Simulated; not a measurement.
Method: DFT PBE, scalar-relativistic, plane waves, PAW. All cells share a 420 eV cutoff and Γ-centred k meshes spaced at most about 0.3 Å⁻¹ (about 0.25 or finer for metals, 2π included). No spin polarisation.

Temperature and zero-point effects are left out.

Two relaxed structures of Hf5Br:

A.

Space group P-62m (No. 189). a = 5.459 Å, b = 5.459 Å, c = 5.170 Å, α = 90.00°, β = 90.00°, γ = 120.00°
| atom | site | symmetry | x | y | z |
| --- | --- | --- | --- | --- | --- |
| Hf | 3g | m2m | 0.6650 | 0.0000 | 0.5000 |
| Hf | 2c | -6.. | 0.3333 | 0.6667 | 0.0000 |
| Br | 1a | -62m | 0.0000 | 0.0000 | 0.0000 |

B.

Space group F-43m (No. 216). a = 8.323 Å, b = 8.323 Å, c = 8.323 Å, α = 90.00°, β = 90.00°, γ = 90.00°
```tsv
atom	site	symmetry	x	y	z
Hf	16e	.3m	0.6213	0.1213	0.1213
Hf	4c	-43m	0.2500	0.2500	0.2500
Br	4a	-43m	0.0000	0.0000	0.0000
```

**Question.** Which is lower in energy, and by how much?

**Answer.** A is lower, by 0.35 eV/atom. A has space group P-62m (No. 189), 22.2 Å³/atom and no gap on its mesh; B has space group F-43m (No. 216), 24.0 Å³/atom and no gap. Counting Hf atoms around Br (those within 1.25 times the shortest such distance or 1.15 times the sum of covalent radii, 1.27 where that leaves under three), A has Br 12 and B has Br 16. The denser one is the lower, and pressure would at first widen the difference. Even the lower one lies +0.21 eV/atom against the reference forms of the elements (uncorrected), so neither is stable at this level. In A, Hf on a site of symmetry m2m is surrounded by 10 Hf at 3.14–3.17 Å and 2 Br at 3.17 Å; around Hf on a site of symmetry -6 lie 3 Br at 3.15 Å and 9 Hf at 3.15–3.16 Å; Br is surrounded by 12 Hf at 3.15–3.17 Å. In B, Hf on a site of symmetry 3m is surrounded by 3 Hf at 2.86 Å, 3 Hf at 3.03 Å, 3 Hf at 3.44 Å and 3 Br at 3.46 Å; Hf on a site of symmetry -43m is surrounded by 12 Hf at 3.44 Å and 4 Br at 3.60 Å; Br is surrounded by 16 Hf at 3.46–3.60 Å. Both come from invented guesses.

Spin–orbit coupling, which can matter for Hf, is left out. A magnetic state wasn't ruled out in cells without spin, among them P-62m, F-43m. Cells relaxed within their symmetry can be saddle points.
